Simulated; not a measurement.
Consider a crystal of ZnF₂ in space group Im-3m (No. 229), with Zn on 12d; F on 24h. Recipe of this trial structure of ZnF₂: 4-connected net, bridging atoms on its edges.

Level of theory: DFT PBE, scalar-relativistic, plane waves, PAW. Cutoff 420 eV, Γ-centred mesh, Gaussian smearing, no spin polarisation.

Formation energies are uncorrected and refer to the elements' standard structures at the same level (F₂ as a molecule).

Q: Predict the relaxed structure.

A:

Space group Im-3m (No. 229). a = 10.687 Å, b = 10.687 Å, c = 10.687 Å, α = 90.00°, β = 90.00°, γ = 90.00°
```csv
atom,site,symmetry,x,y,z
Zn,12d,-4m.2,0.2500,0.0000,0.5000
F,24h,m.m2,0.8526,0.5000,0.1474
```

Around Zn lie 4 F at 1.92 Å; F is surrounded by 2 Zn at 1.92 Å. Another local minimum with the same sites may exist.

Q: Where does its energy lie, and is it a metal?

A: The energy over the elements is −2.195 eV/atom. The gap on the 4×4×4 mesh of the 18-atom cell is 4.43 eV. It lies below the elements, which doesn't yet make it stable against other compounds or structures.

The last run used Gaussian smearing of 0.02 eV. Kohn–Sham gaps at this level usually fall short of measured ones. A later test with randomly moved atoms ended 3 meV/atom lower on a coarse mesh, in C2 at a loose tolerance, which is no clear verdict on its stability.

Wall-clock times with 18 atoms in the input, where recorded: PBE single point, 18 s; PBE cell relaxation (2 runs), 2.2 to 5.4 min each. They ran on one thread of Arm Neoverse V2. The times give a sense of scale, and aren't a controlled comparison. The hosts were shared, and the program was a development build.
